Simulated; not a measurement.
Free-standing sheet of LuSb, relaxed with PBE+D3(BJ):

```xyz
2
Lattice="4.9580 0.0000 0.0000 -2.4790 4.2937 0.0000 0.0000 0.0000 28.0000" Properties=species:S:1:pos:R:3 pbc="T T F"
Lu    0.0000    2.8625   14.0028
Sb    2.4790    1.4312   13.9972
```

All runs: unnamed code, plane waves and PAW. First level: PBE+D3(BJ), scalar-relativistic. Settings: cutoff 420 eV, Γ-centred mesh 6×6×1 on the computed 2-atom cell, Gaussian smearing of 0.02 eV; no spin polarisation. The sheet is isolated along c (Coulomb cut-off).

For this level, the band gap on the sampled k points is 1.66 eV. The least direct gap is 1.79 eV and the ionisation potential from the Kohn-Sham band edge is 4.84 eV (top face), 4.86 eV (bottom face). The electron affinity from the Kohn-Sham band edge is 3.18 eV (top face), 3.20 eV (bottom face).

Task: What does PBE+D3(BJ) with spin-orbit coupling give at the same atoms (6×6×1 mesh, 420 eV)?

Result: Band gap on the sampled k points 1.60 eV; least direct gap 1.78 eV; ionisation potential from the Kohn-Sham band edge 4.78 eV (top face), 4.80 eV (bottom face); electron affinity from the Kohn-Sham band edge 3.18 eV (top face), 3.20 eV (bottom face).

The sheet is a generated trial structure of the honeycomb type, which may not exist.

Spin-orbit coupling narrows the gap by 0.06 eV: against the vacuum the valence top moves by +0.06 eV and the conduction bottom by 0.00 eV.

Wall time of the runs with 2 atoms in the input: PBE+D3(BJ) single point, 46 s; PBE+D3(BJ) single point with spin-orbit coupling, 2.5 min. They ran on 2 threads of Arm Neoverse V1. Launch command: `dft run input.yaml --threads 2 --pin off --max-ram 5632MiB --backend cpu --events-out ev --progress --plain --runs-dir out`. The times give a sense of scale, and aren't a controlled comparison. The hosts were shared, and the program was a development build.
